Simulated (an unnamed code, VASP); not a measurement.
## BaZrS3: VASP beside the unnamed code

```
CELL_PARAMETERS angstrom
5.04273 0.00000 0.00000
0.00000 5.04273 0.00000
0.00000 0.00000 5.04273
ATOMIC_POSITIONS crystal
Ba 0.00000 0.00000 0.00000
Zr 0.50000 0.50000 0.50000
S 0.50000 0.50000 0.00000
S 0.50000 0.00000 0.50000
S 0.00000 0.50000 0.50000
```

Measurements of this composition are mostly on another form, of space group No. 62.

Alike in both runs: task single point; functional PBE; k mesh 4 × 4 × 4; occupations gaussian, width 0.05 eV; no spin polarisation.

|  | VASP | unnamed code |
| --- | --- | --- |
| version | VASP 6.6.1 | unnamed code |
| potentials or method | VASP PAW PBE potentials, release 64 (Ba_sv, Zr_sv, S) | scalar-relativistic, plane waves, PAW |
| plane-wave cutoff (eV) | 520 | 420 |
| valence electrons in the cell | 40 | 40 |

The unnamed code gave:

| Quantity | Value |
| --- | --- |
| gap on the k mesh at the Fermi level (eV) | 0.50 |
| least direct gap on the mesh (eV) | 0.89 |
| pressure (GPa) | 0.0 |

Problem. Estimate VASP's values.

Solution. gap on the k mesh at the Fermi level (eV): 0.48; least direct gap on the mesh (eV): 0.88; pressure (GPa): 0.2.

The functional is the same, so the differences come from potentials, cutoffs and numerics.

Caveats: spin-orbit coupling is left out, which moves the levels of the heavy elements. A k mesh can miss the band edges.

Run times:

- unnamed code: 5.3 s of wall time on 1 thread of an Arm Neoverse N1, started by `dft run input.yaml --threads 1 --pin off --max-ram 1228MiB --backend cpu --events-out ev --progress --plain --runs-dir out`.

Each time is that of a single run on a shared host, so it is rough. A run may also have computed things that aren't shown. The unnamed code was a development build.
